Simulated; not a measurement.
# A free-standing layer: TiSO (1T layer)

A guessed layer is relaxed in its plane on PAW files, symmetry kept. The start:

```
CELL_PARAMETERS angstrom
3.60400 0.00000 0.00000
-1.80200 3.12116 0.00000
0.00000 0.00000 22.00000
ATOMIC_POSITIONS crystal
Ti 0.00000 0.00000 0.50000
O 0.33333 0.66667 0.57227
S 0.66667 0.33333 0.42773
```

Level of theory: DFT with PBE, scalar-relativistic, in the program; a Γ-centred 15×15×1 k mesh, Fermi–Dirac smearing of 0.03 eV, no spin polarisation. LAPW: all electrons, basis error target 1 meV/atom; PAW: frozen-core files, cutoff 420 eV.

The relaxation takes a 12×12×1 mesh and no images along the normal. Single points take 16 Å of vacuum and a dipole correction. Whether the layer is stable against distortions or other structures wasn't tested.

Question: What geometry does it relax to?

Answer: a = 3.173 Å, 2.384 Å between the outer atoms, shortest distance 1.997 Å. LAPW, relaxing on from there, ends at a = 3.173 Å. The cell:
```yaml
crystal:
  lattice:
    - [3.17330, 0.00000, 0.00000]
    - [-1.58665, 2.74816, 0.00000]
    - [0.00000, 0.00000, 18.38390]
  atoms:
    - { symbol: Ti, position: [0.00000, 0.00000, 0.52168] }
    - { symbol: O, position: [0.33333, 0.66667, 0.56484] }
    - { symbol: S, position: [0.66667, 0.33333, 0.43516] }
```

Question: What are its gap and its levels against the vacuum?

Answer: LAPW: gap 0.59 eV, valence top 4.78 eV below the vacuum level of the top face, vacuum step -0.98 eV. PAW: gap 0.59 eV, valence top 4.78 eV below the vacuum level of the top face, vacuum step -0.99 eV.

Question: How does its energy compare with the elements (O O2 gas, S S6 rings, Ti hcp)?

Answer: It lies at -2.094 eV/atom by LAPW and -2.098 eV/atom by PAW. PBE lacks dispersion, which leaves layered or molecular solids underbound, be they references or the compound itself. S6 rings stand in for α-S8.

Question: A field of 0.1 V/Å is applied along the normal, atoms held. What follows?

Answer: LAPW finds an induced dipole of 0.0191 e·Å a cell (PAW 0.0190), that is 3.96 Å for 4πα over the area, against 2.38 Å between the outer atoms; the gap is 0.59 eV (PAW 0.59 eV).

Question: Both vectors of the plane are scaled by 0.97, heights and fractions held. What does LAPW give?

Answer: The energy rises by 34.9 meV/atom, the mean stress in the plane is 6.9 N/m (positive in compression), and the sheet is: gap 0.42 eV, valence top 4.41 eV below the vacuum level of the top face, vacuum step -0.99 eV. Read as harmonic, ΔE/(A·ε²) = C11 + C12 ≈ 210 N/m with the atoms clamped, a rough figure, since a strain of this size isn't harmonic.

Run times: 8 timed runs behind this (inputs of 3 atoms) needed 7.5 s to 1.8 min of wall time each (median 68 s), on 2 threads of Arm Neoverse V1. Launch command: `dft run input.yaml --threads 2 --pin off --max-ram 4096MiB --backend cpu --events-out ev --progress --plain --runs-dir out`. The hosts were shared, and the program was a development build.
